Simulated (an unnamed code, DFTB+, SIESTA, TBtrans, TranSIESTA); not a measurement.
# C chain with one S atom in line: electron transport

Which level of theory is enough for the transmission of C chain with one S atom in line? The current runs along the third cell vector; the first and last atoms are layers of the leads.

Main program and level: SIESTA 5.4.2, TranSIESTA 5.4.2, TBtrans 5.4.2, the unnamed code and DFTB+ 25.1 with libNEGF; PBE, numerical atomic orbitals (DZP), PseudoDojo norm-conserving files converted to PSML; other levels are named step by step, in the first sound run; inputs show where later runs differ.

## 1. Starting point

The cell holds 17 atoms: 16 C and 1 S. Cell: a = 9.000 Å, b = 9.000 Å, c = 22.475 Å, α = 90.0°, β = 90.0°, γ = 90.0°. Regions: left electrode layer, 6 atoms (6 C); scattering region, 5 atoms (4 C and 1 S); right electrode layer, 6 atoms (6 C). Vacuum lies along a and b. The structure's axis is c.

Structure file:

```xyz
17
Lattice="9.0000 0.0000 0.0000 0.0000 9.0000 0.0000 0.0000 0.0000 22.4746" Properties=species:S:1:pos:R:3
C     4.5000    4.5000    0.6400
C     4.5000    4.5000    1.9200
C     4.5000    4.5000    3.2000
C     4.5000    4.5000    4.4800
C     4.5000    4.5000    5.7600
C     4.5000    4.5000    7.0400
C     4.5000    4.5000    8.3200
C     4.5000    4.5000    9.6000
S     4.5000    4.5000   11.2373
C     4.5000    4.5000   12.8746
C     4.5000    4.5000   14.1546
C     4.5000    4.5000   15.4346
C     4.5000    4.5000   16.7146
C     4.5000    4.5000   17.9946
C     4.5000    4.5000   19.2746
C     4.5000    4.5000   20.5546
C     4.5000    4.5000   21.8346
```

## 2. One principal layer of the lead

The half-infinite leads enter through self-energies, which come from the Hamiltonian of one bulk principal layer. This run also gives the lead's Fermi level, to which the junction is matched.

ELEC.fdf reads:

```
SystemLabel ELEC
NumberOfAtoms 6
NumberOfSpecies 2
%block ChemicalSpeciesLabel
  1 6 C
  2 16 S
%endblock ChemicalSpeciesLabel
LatticeConstant 1.0 Ang
%block LatticeVectors
  9.000000 0.000000 0.000000
  0.000000 9.000000 0.000000
  0.000000 0.000000 7.680000
%endblock LatticeVectors
AtomicCoordinatesFormat Ang
%block AtomicCoordinatesAndAtomicSpecies
  4.500000 4.500000 0.640000 1
  4.500000 4.500000 1.920000 1
  4.500000 4.500000 3.200000 1
  4.500000 4.500000 4.480000 1
  4.500000 4.500000 5.760000 1
  4.500000 4.500000 7.040000 1
%endblock AtomicCoordinatesAndAtomicSpecies
XC.Functional GGA
XC.Authors PBE
PAO.BasisSize DZP
PAO.EnergyShift 0.01 Ry
PAO.SplitNorm 0.15
Mesh.Cutoff 250 Ry
ElectronicTemperature 300 K
Spin non-polarized
MaxSCFIterations 200
SCF.MustConverge true
SCF.DM.Tolerance 0.0001
SCF.H.Tolerance 0.001 eV
SCF.Mixer.Method Pulay
SCF.Mixer.Weight 0.1
SCF.Mixer.History 10
WriteMullikenPop 1
%block kgrid.MonkhorstPack
  1 0 0 0.0
  0 1 0 0.0
  0 0 40 0.0
%endblock kgrid.MonkhorstPack
Diag.ParallelOverK true
TS.HS.Save true
```

Run with:

```bash
$ OMP_NUM_THREADS=1 siesta ELEC.fdf > dzp.lead.out
```

The log of the run:

```text
[set-up: chosen lines alone; mixer, timer, moment and ruler lines and repeats of a warning are left out throughout]
                           *  WELCOME TO SIESTA  *
reinit: Reading from file ELEC.fdf
reinit: System Label: ELEC
%block PAO.Basis                 # Define Basis set
# WARNING: This information might be incomplete!
C                     2                    # Species label, number of l-shells
 n=2   0   2                         # n, l, Nzeta
   4.484      3.048
   1.000      1.000
 n=2   1   2 P   1                   # n, l, Nzeta, Polarization, NzetaPol
   5.436      3.692
   1.000      1.000
S                     2                    # Species label, number of l-shells
 n=3   0   2                         # n, l, Nzeta
   4.449      3.085
   1.000      1.000
 n=3   1   2 P   1                   # n, l, Nzeta, Polarization, NzetaPol
   5.501      3.851
   1.000      1.000
%endblock PAO.Basis
siesta: System type = chain
initatomlists: Number of atoms, orbitals, and projectors:      6    78    48
redata: Spin configuration                          = none
redata: Mesh Cutoff                                 =   250.0000 Ry
redata: Max. number of SCF Iter                     =      200
Total number of electrons:    24.000000
siesta: k-grid: Number of k-points = 21
Attempting to read DM from file... Failed...
InitMesh: MESH = 90 x 90 x 80 = 648000
InitMesh: Mesh cutoff (required, used) =   250.000   276.377 Ry
[...]
iscf     Eharris(eV)        E_KS(eV)     FreeEng(eV)     dDmax    Ef(eV) dHmax(eV)
   scf:    1     -981.217886     -973.692770     -973.696456  1.930711 -6.344986  3.798724
   scf:    2     -973.997894     -973.847388     -973.851073  0.010753 -6.104894  3.228703
   scf:    3     -974.534854     -974.262692     -974.266372  0.067567 -4.781435  0.081723
   scf:    4     -974.115567     -974.200288     -974.203971  0.031432 -5.430322  1.277838
   scf:    5     -974.304626     -974.263118     -974.266799  0.028417 -4.857191  0.020149
mix: Pulay -- inversion failed, > SVD [rank/size] 2 / 4
   scf:    6     -974.263139     -974.263131     -974.266812  0.000474 -4.847671  0.000454
   scf:    7     -974.263132     -974.263132     -974.266812  0.000014 -4.847716  0.000461
SCF Convergence by DM+H criterion
max |DM_out - DM_in|         :     0.0000137065
max |H_out - H_in|      (eV) :     0.0004613547
SCF cycle converged after 7 iterations
[...]
siesta: E_KS(eV) =             -974.2631
[...]
Max    0.004784    constrained
[...]
siesta: Final energy (eV):
siesta:  Band Struct. =    -314.905693
siesta:       Kinetic =     656.701595
siesta:       Hartree =    1279.621926
siesta:         Edftu =       0.000000
siesta:       Eso     =       0.000000
siesta:    Ext. field =       0.000000
siesta:         Exch. =    -314.770114
siesta:         Corr. =     -28.551768
siesta:     Bulk bias =       0.000000
siesta:   Exch.-corr. =    -343.321882
siesta:  Ion-electron =   -3157.293406
siesta:       Ion-ion =     590.028636
siesta:       Ekinion =       0.000000
siesta: D3 dispersion =       0.000000
siesta:         Total =    -974.263132
siesta:         Fermi =      -4.847716
[...]
WARNING: BASIS_ENTHALPY and BASIS_HARRIS_ENTHALPY files are deprecated. They will be removed in future releases.
[...]
Mulliken Atomic Populations:
Atom #   charge [q] valence [e]  Species
     1     0.000024    3.999976  C
     2    -0.000048    4.000048  C
     3     0.000024    3.999976  C
     4     0.000024    3.999976  C
     5    -0.000048    4.000048  C
     6     0.000024    3.999976  C
--------------------
 Total    -0.000000
[...]
InitMesh               1       0.038       0.038     0.30
[...]
Job completed
Job completed
```

It took 13 s on 1 MPI rank of Intel Xeon Platinum 8259CL at 2.50GHz (Skylake/Cascade Lake), shared host; peak memory 0.26 GiB.

Numbers from this step:

```yaml
free_energy: -974.2668 eV
fermi_energy: -4.848 eV
orbitals: 78
largest_coupling_past_the_next_principal_layer: 0 eV
```

SIESTA lists orbital radii in bohr. The longest on the lead's atoms, 5.44 bohr, is 2.88 Å, so two such orbitals overlap up to 5.75 Å; the nearest atoms of layers two apart are 8.96 Å apart. The projectors of the pseudopotentials let the Hamiltonian reach a little farther than the overlap.

The open system couples each principal layer to its neighbours alone. The stored Hamiltonian has no element past the next layer.

## 3. Self-consistent junction, 0 V, case PBE, DZP

This step: PBE, numerical atomic orbitals (DZP), PseudoDojo norm-conserving files converted to PSML; open system by non-equilibrium Green functions (TranSIESTA 5.4.2).

The scattering region is made self-consistent with the leads attached; the density comes from a contour in the complex plane, and the charge is free to flow in or out.

DEV.fdf reads:

```
SystemLabel DEV
NumberOfAtoms 17
NumberOfSpecies 2
%block ChemicalSpeciesLabel
  1 6 C
  2 16 S
%endblock ChemicalSpeciesLabel
LatticeConstant 1.0 Ang
%block LatticeVectors
  9.000000 0.000000 0.000000
  0.000000 9.000000 0.000000
  0.000000 0.000000 22.474600
%endblock LatticeVectors
AtomicCoordinatesFormat Ang
%block AtomicCoordinatesAndAtomicSpecies
  4.500000 4.500000 0.640000 1
  4.500000 4.500000 1.920000 1
  4.500000 4.500000 3.200000 1
  4.500000 4.500000 4.480000 1
  4.500000 4.500000 5.760000 1
  4.500000 4.500000 7.040000 1
  4.500000 4.500000 8.320000 1
  4.500000 4.500000 9.600000 1
  4.500000 4.500000 11.237300 2
  4.500000 4.500000 12.874600 1
  4.500000 4.500000 14.154600 1
  4.500000 4.500000 15.434600 1
  4.500000 4.500000 16.714600 1
  4.500000 4.500000 17.994600 1
  4.500000 4.500000 19.274600 1
  4.500000 4.500000 20.554600 1
  4.500000 4.500000 21.834600 1
%endblock AtomicCoordinatesAndAtomicSpecies
XC.Functional GGA
XC.Authors PBE
PAO.BasisSize DZP
PAO.EnergyShift 0.01 Ry
PAO.SplitNorm 0.15
Mesh.Cutoff 250 Ry
ElectronicTemperature 300 K
Spin non-polarized
MaxSCFIterations 200
SCF.MustConverge true
SCF.DM.Tolerance 0.002
SCF.H.Tolerance 0.03 eV
TS.SCF.DM.Tolerance 0.0001
TS.SCF.H.Tolerance 2.205e-04 Ry
SCF.Mixer.Method Pulay
SCF.Mixer.Weight 0.1
SCF.Mixer.History 10
WriteMullikenPop 1
%block kgrid.MonkhorstPack
  1 0 0 0.0
  0 1 0 0.0
  0 0 7 0.0
%endblock kgrid.MonkhorstPack
%block TS.Elecs
  Left
  Right
%endblock TS.Elecs
%block TS.Elec.Left
  HS ELEC.TSHS
  chemical-potential Left
  semi-inf-direction -A3
  electrode-position 1
  bulk true
  Eta 0.0001 eV
  Out-of-core true
  tbt.Out-of-core false
%endblock TS.Elec.Left
%block TS.Elec.Right
  HS ELEC.TSHS
  chemical-potential Right
  semi-inf-direction +A3
  electrode-position end -1
  bulk true
  Eta 0.0001 eV
  Out-of-core true
  tbt.Out-of-core false
%endblock TS.Elec.Right
%block TS.ChemPots
  Left
  Right
%endblock TS.ChemPots
%block TS.ChemPot.Left
  mu V/2
  contour.eq
    begin
      C-Left
      T-Left
    end
%endblock TS.ChemPot.Left
%block TS.Contour.C-Left
  part circle
  from -40.0 eV + V/2 to -10 kT + V/2
  points 25
  method g-legendre
%endblock TS.Contour.C-Left
%block TS.Contour.T-Left
  part tail
  from prev to inf
  points 10
  method g-fermi
%endblock TS.Contour.T-Left
%block TS.ChemPot.Right
  mu -V/2
  contour.eq
    begin
      C-Right
      T-Right
    end
%endblock TS.ChemPot.Right
%block TS.Contour.C-Right
  part circle
  from -40.0 eV - V/2 to -10 kT - V/2
  points 25
  method g-legendre
%endblock TS.Contour.C-Right
%block TS.Contour.T-Right
  part tail
  from prev to inf
  points 10
  method g-fermi
%endblock TS.Contour.T-Right
TS.Elecs.Neglect.Principal true
TS.Contours.Eq.Pole 2.5 eV
%block TS.Contours.nEq
  neq
%endblock TS.Contours.nEq
%block TS.Contour.nEq.neq
  part line
  from -|V|/2 - 5 kT to |V|/2 + 5 kT
  delta 0.02 eV
  method mid-rule
%endblock TS.Contour.nEq.neq
Diag.ParallelOverK true
SaveElectrostaticPotential true
DM.UseSaveDM true
SolutionMethod transiesta
TS.Voltage 0 eV
TS.SCF.dQ.Converge false
TS.Contours.nEq.Eta 0.005 eV
```

Run with:

```bash
$ OMP_NUM_THREADS=1 siesta DEV.fdf > dzp.scf0.out
```

The log of the run:

```text
[set-up: chosen lines alone; mixer, timer, moment and ruler lines and repeats of a warning are left out throughout]
                           *  WELCOME TO SIESTA  *
reinit: Reading from file DEV.fdf
reinit: System Label: DEV
# WARNING: This information might be incomplete!
siesta: System type = chain
initatomlists: Number of atoms, orbitals, and projectors:     17   221   146
redata: Spin configuration                          = none
redata: Mesh Cutoff                                 =   250.0000 Ry
redata: Max. number of SCF Iter                     =      200
Total number of electrons:    70.000000
siesta: k-grid: Number of k-points = 4
ts: Voltage                                         =    0.0000 Volts
ts: Electronic temperature                          =  300.000000 K
ts: Solution method                                 =    BTD
ts:           >> Electrodes <<
ts: >> Left
ts:   Semi-infinite direction for electrode         = negative wrt. E3
ts:   Chemical shift                                =    0.000000 eV
ts:   Electronic temperature                        =  300.000000 K
ts:   Bulk H, S in electrode region                 =    T
ts: >> Right
ts:   Semi-infinite direction for electrode         = positive wrt. E3
ts:   Chemical shift                                =    0.000000 eV
ts:   Electronic temperature                        =  300.000000 K
ts:   Bulk H, S in electrode region                 =    T
ts:            >> Residual contour <<
ts:    Number of poles                              =   16
ts:          >> Equilibrium contour <<
 Left principal cell is perfect!
 Right principal cell is perfect!
Attempting to read DM, EDM from TSDE file... Failed...
Attempting to read DM from file... Failed...
transiesta: Initialization run using siesta
InitMesh: MESH = 90 x 90 x 216 = 1749600
InitMesh: Mesh cutoff (required, used) =   250.000   255.285 Ry
[...]
iscf     Eharris(eV)        E_KS(eV)     FreeEng(eV)     dDmax    Ef(eV) dHmax(eV)
   scf:    1    -2861.056894    -2877.614113    -2877.614715  1.937070 -5.800842 21.430628
   scf:    2    -2885.518877    -2890.702395    -2890.755190  0.311985 -6.215560  8.807685
   scf:    3    -2888.024244    -2891.089902    -2891.103241  0.295775 -5.887629  5.388310
   scf:    4    -2810.919291    -2868.689773    -2868.706403  0.654712 -5.785996 29.567143
   scf:    5    -2860.209520    -2864.525809    -2864.542440  0.017361 -5.812969 32.014333
   scf:    6    -2825.948687    -2846.248079    -2846.264721  0.069341 -5.956442 41.074538
   scf:    7    -2861.669036    -2889.936456    -2889.936704  0.578398 -4.510096 10.924874
   scf:    8    -2892.369095    -2891.220651    -2891.221096  0.016292 -4.597690  8.560391
   scf:    9    -2894.140120    -2893.274345    -2893.316653  0.119732 -4.833775  2.112990
   scf:   10    -2888.436648    -2892.048966    -2892.090632  0.268411 -4.962867  6.588578
   scf:   11    -2885.975310    -2891.886803    -2891.892678  0.390204 -4.717568  7.125749
   scf:   12    -2892.616439    -2893.353542    -2893.406519  0.234986 -4.891154  1.405879
   scf:   13    -2893.353940    -2893.353785    -2893.406826  0.003173 -4.889783  1.390868
   scf:   14    -2893.410399    -2893.384597    -2893.437257  0.013070 -4.885818  0.992768
   scf:   15    -2893.234044    -2893.379944    -2893.427551  0.068001 -4.863575  1.128226
   scf:   16    -2893.161866    -2893.362700    -2893.415660  0.077344 -4.889930  1.284294
   scf:   17    -2893.411166    -2893.417527    -2893.468232  0.044674 -4.875207  0.109128
   scf:   18    -2893.412763    -2893.416367    -2893.467707  0.008975 -4.878365  0.169480
   scf:   19    -2893.418127    -2893.417498    -2893.468563  0.004076 -4.877001  0.042810
   scf:   20    -2893.417743    -2893.417647    -2893.468621  0.001296 -4.876561  0.002068
SCF Convergence by DM+H criterion
max |DM_out - DM_in|         :     0.0012955662
max |H_out - H_in|      (eV) :     0.0020679408
SCF cycle converged after 20 iterations
[...]
*  WELCOME TO TRANSIESTA  *
[...]
transiesta: Charge distribution, target =     70.00000
Total charge                  [Q]  :     70.00000
Device                        [D]  :     20.26743
Left                          [E1] :    22.42620
Left                 / device [C1] :     1.63131
Right                         [E2] :    22.42620
Right                / device [C2] :     1.63131
Other                         [O]  :      1.61756
Excess charge                [dQ]  :  1.42109E-14
ts-q:         D        E1        C1        E2        C2         dQ
ts-q:    20.363    22.426     1.593    22.426     1.593  0.193E-01
[...]
iscf     Eharris(eV)        E_KS(eV)     FreeEng(eV)     dDmax    Ef(eV) dHmax(eV)
ts-scf:    1    -4124.482213    -4123.807758    -4123.807758  0.131632 -4.876561  0.624982
ts-q:    20.344    22.426     1.591    22.426     1.591 -0.402E-02
ts-scf:    2    -4118.918049    -4121.454963    -4121.454963  0.097961 -4.876561  1.261167
ts-q:    19.942    22.426     1.608    22.426     1.608 -0.373E+00
ts-scf:    3    -4118.028466    -4120.261925    -4120.261925  0.152652 -4.876561  3.649815
ts-q:    20.285    22.426     1.624    22.426     1.624  0.317E-02
ts-scf:    4    -4126.481099    -4123.555313    -4123.555313  0.105221 -4.876561  0.110554
ts-q:    20.244    22.426     1.624    22.426     1.624 -0.386E-01
ts-scf:    5    -4122.543019    -4123.054920    -4123.054920  0.016501 -4.876561  0.310607
ts-q:    20.307    22.426     1.626    22.426     1.626  0.285E-01
ts-scf:    6    -4123.792354    -4123.429191    -4123.429191  0.019917 -4.876561  0.349651
ts-q:    20.202    22.426     1.626    22.426     1.626 -0.759E-01
ts-scf:    7    -4122.211693    -4122.854354    -4122.854354  0.035174 -4.876561  0.812331
ts-q:    20.298    22.426     1.626    22.426     1.626  0.201E-01
ts-scf:    8    -4123.889099    -4123.386164    -4123.386164  0.032315 -4.876561  0.258205
ts-q:    20.278    22.426     1.625    22.426     1.625 -0.199E-02
ts-scf:    9    -4123.154896    -4123.272717    -4123.272717  0.008105 -4.876561  0.021750
ts-q:    20.271    22.426     1.626    22.426     1.626 -0.763E-02
ts-scf:   10    -4123.198946    -4123.236217    -4123.236217  0.002392 -4.876561  0.054141
ts-q:    20.271    22.426     1.626    22.426     1.626 -0.753E-02
ts-scf:   11    -4123.238441    -4123.237324    -4123.237324  0.000221 -4.876561  0.052866
ts-q:    20.275    22.426     1.626    22.426     1.626 -0.356E-02
ts-scf:   12    -4123.301506    -4123.269221    -4123.269221  0.001201 -4.876561  0.013498
ts-q:    20.276    22.426     1.626    22.426     1.626 -0.265E-02
ts-scf:   13    -4123.262708    -4123.265920    -4123.265920  0.000533 -4.876561  0.002782
ts-q:    20.275    22.426     1.626    22.426     1.626 -0.295E-02
ts-scf:   14    -4123.264131    -4123.265042    -4123.265042  0.000124 -4.876561  0.001160
ts-q:    20.275    22.426     1.626    22.426     1.626 -0.286E-02
ts-scf:   15    -4123.265540    -4123.265286    -4123.265286  0.000038 -4.876561  0.000072
SCF Convergence by DM+H criterion
max |DM_out - DM_in|         :     0.0000381142
max |H_out - H_in|      (eV) :     0.0000717822
     Q(TS) - Q(dev)          :    -0.0028589832
SCF cycle converged after 15 iterations
[...]
siesta: E_KS(eV) =            -2893.6102
[...]
Max    1.546625    constrained
[...]
Max    1.546625    constrained
[...]
transiesta: Charge distribution, target =     70.00000
Total charge                  [Q]  :     69.99714
Device                        [D]  :     20.27541
Left                          [E1] :    22.42620
Left                 / device [C1] :     1.62589
Right                         [E2] :    22.42620
Right                / device [C2] :     1.62589
Other                         [O]  :      1.61756
Excess charge                [dQ]  : -2.85898E-03
[...]
siesta: Final energy (eV):
siesta:  Band Struct. =    -913.206983
siesta:       Kinetic =    1858.803361
siesta:       Hartree =    3653.058772
siesta:         Edftu =       0.000000
siesta:       Eso     =       0.000000
siesta:    Ext. field =       0.000000
siesta:         Exch. =    -916.881517
siesta:         Corr. =     -83.831374
siesta:     Bulk bias =       0.000000
siesta:   Exch.-corr. =   -1000.712891
siesta:  Ion-electron =   -9000.907382
siesta:       Ion-ion =    1596.147988
siesta:       Ekinion =       0.000000
siesta: D3 dispersion =       0.000000
siesta:         Total =   -2893.610152
ts:         E-dN  =       0.000000
ts:     Band Stru =    -313.524582
ts:       Kinetic =     567.398840
ts:      Ion-elec =   -8939.157996
ts:         Total =   -4123.265286
siesta:         Fermi =      -4.876561
siesta: Atomic forces (eV/Ang):
siesta:      1    0.000000    0.000000    0.756914
siesta:      2    0.000000    0.000000   -0.786680
siesta:      3    0.000000   -0.000000    0.862986
siesta:      4   -0.000000   -0.000000   -0.937172
siesta:      5   -0.000000    0.000000    1.003596
siesta:      6   -0.000000    0.000000   -1.153446
siesta:      7    0.000000   -0.000000    1.546625
siesta:      8    0.000000   -0.000000    0.970426
siesta:      9   -0.000000    0.000000    0.000000
siesta:     10   -0.000000    0.000000   -0.970426
siesta:     11    0.000000    0.000000   -1.546625
siesta:     12    0.000000   -0.000000    1.153446
siesta:     13    0.000000    0.000000   -1.003596
siesta:     14    0.000000   -0.000000    0.937172
siesta:     15   -0.000000    0.000000   -0.862986
siesta:     16    0.000000   -0.000000    0.786680
siesta:     17   -0.000000   -0.000000   -0.756914
siesta: ----------------------------------------
siesta:    Tot    0.000000    0.000000   -0.000000
[...]
WARNING: BASIS_ENTHALPY and BASIS_HARRIS_ENTHALPY files are deprecated. They will be removed in future releases.
[...]
Mulliken Atomic Populations:
Atom #   charge [q] valence [e]  Species
     1    -0.001032    4.001032  C
     2    -0.001673    4.001673  C
     3    -0.003432    4.003432  C
     4    -0.000872    4.000872  C
     5    -0.008800    4.008800  C
     6    -0.032109    4.032109  C
     7    -0.043610    4.043610  C
     8    -0.019758    4.019758  C
     9     0.225433    5.774567  S
    10    -0.019758    4.019758  C
    11    -0.043610    4.043610  C
    12    -0.032109    4.032109  C
    13    -0.008800    4.008800  C
    14    -0.000872    4.000872  C
    15    -0.003432    4.003432  C
    16    -0.001673    4.001673  C
    17    -0.001032    4.001032  C
--------------------
 Total     0.002859
[...]
dhscf: Vacuum level (max, mean) =   -0.102515   -0.175516 eV
[...]
InitMesh               1       0.040       0.040     0.04
[...]
Job completed
Job completed
```

Elapsed: 1.7 min, on 1 MPI rank; peak memory 0.42 GiB.

Numbers from this step:

- orbitals: 221
- excess charge of the open region: -0.00286 e

The open region is not held to a fixed charge; it ends 0.0029 electron under neutrality, which is small.

[end of part 1 of 6]

[Logs are printed without paths, hosts, clocks, repeated set-up lines and the standing remarks that a program may print on its own settings, such as how far it seeks lower states.]

[Hosts, paths, dates, database ids (printed as entryN), source tags and the programs' standing remarks are cut or masked in the printed files.]

[The hand estimate by Mott's formula is printed only where it lies within 25 % of the full integral.]
